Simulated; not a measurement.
Input file of a DFT run on TiI3 with the program:

```yaml
crystal:
  lattice:
    - [5.70377955, 0.0, 0.0]
    - [0.0, 5.70377955, 0.0]
    - [0.0, 0.0, 5.70377955]
  atoms:
    - { symbol: Ti, position: [0.0, 0.0, 0.0], spin: 0.5 }
    - { symbol: I, position: [0.5, 0.0, 0.0] }
    - { symbol: I, position: [0.0, 0.0, 0.5] }
    - { symbol: I, position: [0.0, 0.5, 0.0] }
basis:
  ecutwfc: 420
  ecutrho_ratio: 4
kpoints:
  mp_grid: { grid: [3, 3, 3] }
hamiltonian:
  xc: pbe
  hubbard: { sites: [{ species: Ti, l: d, u_eff: 3.0 }] }
scf:
  occupations: { method: gaussian, width: 0.05 }
output:
  forces: true
  stress: true
  eigenvalues: true
  populations: true
  hubbard: { sites: [{ species: Ti, l: d }] }
magnetization:
  spin_polarized: true
```

Launched as:
```sh
dft run input.yaml --threads 2 --pin off --max-ram 2662MiB --backend cpu --events-out ev --progress --plain --runs-dir out
```

This is a trial structure; measured cells of the compound in the Crystallography Open Database are in space groups Pmmn, P63/mcm. The ideal cubic cell shuts out tilts of the octahedra, which such structures often take.

Predict the main results.

Pressure 0.8 GPa, gap on the mesh zero (metallic), site spin moments Ti 1.20; I -0.08 μB (PBE+U, scalar-relativistic).

Output, machine lines left out:

```
Ti: projections on atomic orbitals take those of the free atom [Ne] 3s2 3p6 3d2 4s2, of charge +0.00 (hamiltonian.pseudopotentials.projection_atoms); the dataset's partial waves leave at most 4.1e-7 of an orbital's norm unspanned inside its sphere
I: projections on atomic orbitals take those of the free atom [Kr] 4d10 5s2 5p5, of charge +0.00 (hamiltonian.pseudopotentials.projection_atoms); the dataset's partial waves leave at most 9.4e-6 of an orbital's norm unspanned inside its sphere
Pseudopotentials: kind: paw
Pseudopotential: Ti, paw, valence charge 12, recommended cutoff 420 eV (normal), Ti.paw
Pseudopotential: I, paw, valence charge 17, recommended cutoff 420 eV (normal), I.paw
Crystal: 4 atoms, lattice volume = 185.562 Å³
Basis set: ecut = 420 eV, 3695 PW (Γ), exchange–correlation on 80×80×80 points (8 copies of the dense FFT grid, shifted against one another)
Bands: 39, of which v1, the nominal top of the filled ones, is band 32 counted from 1 (31 counted from 0)
Symmetry: 48 space group operations
Space group: Pm-3m (ITA 221), of the structure as read, at distance tolerance 5.7e-5 Å
Magnetic group: BNS 221.92 (UNI 1594), of the structure as read, at distance tolerance 5.7e-5 Å
k-points: 4 of 27
Initial density: superposition of atomic densities (chi_scale 0.1, normalization cell, long waves kept (reshape's long-wave potential 0.01 eV rms))
Starting moments: Σ|m| = 0.5 μB on 1 of 4 sites
Initial wavefunctions: pseudopotential atomic-orbital guess
Functional: x = pbe(κ = 0.804, μ = 0.21951), c = pbe(β = 0.06672)
```

SCF trace (energy estimate counted from the last row; the run made several SCF loops, for ionic steps, more bands or searches for a lower state, numbered loop.iteration):
```
iteration   ΔE (eV)  density residual (eV)  M (μB)
      1.1    -0.100                 1.08e1   0.926
      1.2     0.414                3.39e-1   1.000
      1.3     0.340                1.45e-1   1.000
      1.4     0.277                2.54e-2   1.000
      1.5     0.218                2.71e-2   1.000
      1.6     0.184                5.05e-3   1.000
      1.7     0.159                2.37e-3   1.000
      1.8     0.113                1.34e-2   1.000
      1.9     0.067                1.64e-2   1.000
     1.10     0.039                2.85e-3   1.000
     1.11     0.023                2.44e-3   1.000
     1.12     0.014                5.21e-3   1.000
     1.13     0.008                5.93e-3   1.000
        …         …                      …       …
      5.3  -6.6e-04                7.41e-9   1.000
      6.1   5.5e-04                3.63e-8   1.000
      6.2   1.3e-05                2.43e-6   1.000
      6.3     0.000                1.47e-8   1.000
```

```
SCF 4 converged in 3 iterations: F = -25038.184968 eV  dr2 = 1.47e-8
an SCF from an earlier converged SCF that another search, or another magnetic order, replaced, along what its orbitals showed of its open shells (or to have them read), with 36 of the crystal's symmetry operations given up (6 k-points in place of 4), reached no lower state that the run goes on to. This is no proof of a minimum
SCF converged after 2 iterations
Magnetization: 1.0000 μB (32.0000 up, 31.0000 down)
Absolute magnetization: 1.6583 μB (∫|ρ↑−ρ↓|, with the PAW one-centre terms)
Per-site moments (μB) at R_I (Å): [(1.19546, 1.17640), (-0.07844, 1.17640), (-0.08222, 1.17640), (-0.08222, 1.17640)]
Free energy (F): -25038.185628 eV
E sigma→0 (E₀):  -25038.184916 eV
Entropy (-TS):   -0.001425 eV (-0.356 meV/atom)
Fermi energy:    4.013321 eV
--- Forces (eV/Å), atoms counted from 1 ---
  atom   1  Ti     0.00000000     0.00000000     0.00000000
  atom   2  I      0.00000000     0.00000000     0.00000000
  atom   3  I      0.00000000     0.00000000     0.00000000
  atom   4  I      0.00000000     0.00000000     0.00000000
--- Stress (GPa, compression-positive) ---
        0.882665       0.000000       0.000000
        0.000000       0.794547       0.000000
        0.000000       0.000000       0.794547
  P = ⅓ Tr σ = 0.8239 GPa (8.239 kbar)
--- Löwdin populations: 4 sites ---
  site symbol       q [e]    m [muB]
     0     Ti     11.0502     1.3634
     1      I     17.2608    -0.1277
     2      I     17.2572    -0.1349
     3      I     17.2572    -0.1349
--- Occupation matrices: 1 shell (run DFT+U table (all-electron-ortho-atomic); ε = 4.56e-3) ---
  Ti0 d_3D up     Tr n = 1.8996  λ = 0.116 0.116 0.163 0.750 0.755
  Ti0 d_3D dn     Tr n = 0.5846  λ = 0.082 0.084 0.084 0.167 0.167
```

It ran for 52 s on 2 threads of Arm Neoverse V2, on a shared host, peak memory 0.72 GiB.

Total energies depend on the potentials used, so only differences within one code and one set of settings carry meaning.

With a Hubbard U or exact exchange the result depends on the state in which the open shell ends, and a lower one can't be excluded. Scalar-relativistic only: spin–orbit splittings of the heavy atoms' levels are missing. The order of the orbitals lowers the symmetry, along an axis that is one of several equivalent ones. Site moments are of spin, integrated over atomic spheres. No antiparallel order was tried. The k-mesh is coarse, so small energy differences aren't converged.
